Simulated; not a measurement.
Two states of RbVF$_{3}$

```
Rb F V
1.0
     4.05188    0.00115   -0.05385
     0.00115    4.17721   -0.03108
    -0.05385   -0.03108    4.09543
Rb F V
1 3 1
Direct
  0.00994 0.99668 0.97026
  0.53325 0.48135 0.03331
  0.01548 0.50423 0.56486
  0.50138 0.01872 0.51978
  0.48441 0.47304 0.49988
```

Level: PBE, with U_eff = 1.14 eV on V d (all-electron-ortho-atomic projectors); 420 eV; 5×4×5 (shifted by 0.5, 0, 0 steps) mesh; fermi-dirac occupations (width 0.1 eV); the program, fixed geometry.

State A: no moments (no spin polarisation). State B: V5 up (collinear spin).

Task: Compare the two self-consistent states.

Result: State B is lower by 453.9 meV an atom at zero smearing; in free energy at this smearing B lies -430.0 meV an atom from A.

```csv
state,free energy (meV/atom),largest moment in a small sphere (μB),net moment (μB/cell),gap on mesh (eV),pressure (GPa),largest force (eV/Å)
A,430.0,0.00,0.00,metal,8.9,3.17
B,0.0,2.06,3.00,1.69,12.5,3.05
```

Origin: a strained cell with displaced atoms, so it need not be a known compound. Caveats: an odd or shifted mesh can miss the band edges, so this level's true gap may be smaller; atoms or cell far from equilibrium; odd electron count without spin polarisation, so a magnetic state may lie lower; the k mesh is coarse if the cell is a metal.

Time and hardware: of two timed runs behind this (inputs of 5 atoms), the shorter took 49 s of wall time and the longer 53 s, on one thread (processor not recorded). The program was a development build.
